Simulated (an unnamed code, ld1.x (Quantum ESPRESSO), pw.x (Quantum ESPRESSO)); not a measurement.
## Equation-of-state test of one ultrasoft potential (antimony (Sb))

* Element: Sb (Z = 51)
* Generator: ld1.x (Quantum ESPRESSO) 7.5
* Type: ultrasoft
* Functional: PBE
* Relativity: scalar-relativistic
* Frozen core: [Kr] 4d10
* Valence charge: 5
* Reference configuration: 5s2 5p1.5 (charge +1.5)
* Partial waves: 5s (bound): rcut 1.65, rcutus 2.00 bohr; 5s channel at 3.1 Ry: rcut 1.65, rcutus 2.00 bohr; 5p (bound): rcut 2.05, rcutus 2.35 bohr; 5p channel at -1.03 Ry: rcut 2.05, rcutus 2.35 bohr; 5d channel at 0.35 Ry: rcut 1.90, rcutus 2.20 bohr
* Local potential: all-electron potential smoothed inside 1.80 bohr (lloc = -1)
* Core correction: none
* Augmentation charge: PSQ, inside the norm-conserving radii

Atomic tests: cutoffs needed: 8 Ry and 15 Ry (the cutoffs (Ry, on a coarse ladder) from which the occupation-weighted sum of valence levels, in a spherical-Bessel basis at the reference potential, stays within 10 and 1 mRy of its value at 400 Ry); ghost test: no extra level below or beside the all-electron valence levels (s, p, d, f tested) (spherical-Bessel basis up to 400 Ry, 20 bohr box); largest excitation error: +103 meV (all-electron minus pseudo) for 5s0 5p5, out of 7 test configurations.

Crystal test: fcc Sb in pw.x 7.5, no spin, 12³ k-points, Fermi–Dirac smearing 0.01 Ry, cutoffs 40/320 Ry. The reference is all-electron LAPW (unnamed code) with the same functional, mesh and smearing; V0 and B0 come from Birch–Murnaghan fits to the pressures at five volumes. Errors are pseudo minus all-electron; Δ is the rms difference of the E(V) curves that follow from these fits, minima aligned, over ±6 % about the mean V0. Mesh and smearing are coarse, so the numbers serve the comparison and aren't converged zero-temperature values; the lattice is a test structure that the element need not adopt.

All-electron: a0 = 4.797 Å (V0 = 27.60 Å³/atom), B0 = 57.8 GPa.

Problem. How far does the potential miss the all-electron equation of state?

Solution. mean pressure error (GPa): -2.84; a0 (Å): 4.721; a0 error (%): -1.59; B0 error (%): +21.5; Δ (meV/atom): 17.5. This is a poor potential for the solid. The logarithmic derivative shows an extra or strongly shifted pseudo pole above the reference energy (d near 2.30 Ry).

| V (Å³/atom) | P all-electron (GPa) | P pseudo (GPa) |
| --- | --- | --- |
| 26.216 | 3.31 | 0.24 |
| 26.906 | 1.55 | -1.56 |
| 27.596 | -0.00 | -2.86 |
| 28.286 | -1.35 | -4.05 |
| 28.976 | -2.54 | -5.00 |

Problem. At the middle volume, how do free energy and pressure move when the wave cutoff is lowered (ecutrho held at 320 Ry)?

Solution.

```json
{"cutoff (Ry)": "18", "shift of F (meV/atom)": "+8.3", "shift of P (GPa)": "-0.15"}
{"cutoff (Ry)": "24", "shift of F (meV/atom)": "+2.1", "shift of P (GPa)": "-0.01"}
{"cutoff (Ry)": "32", "shift of F (meV/atom)": "+1.0", "shift of P (GPa)": "-0.02"}
```

The run at the middle volume (72 k-points, 8 iterations) took about 5.1 s on one core of a shared host (Neoverse-V2, 32 threads, 247 GiB, load 21).
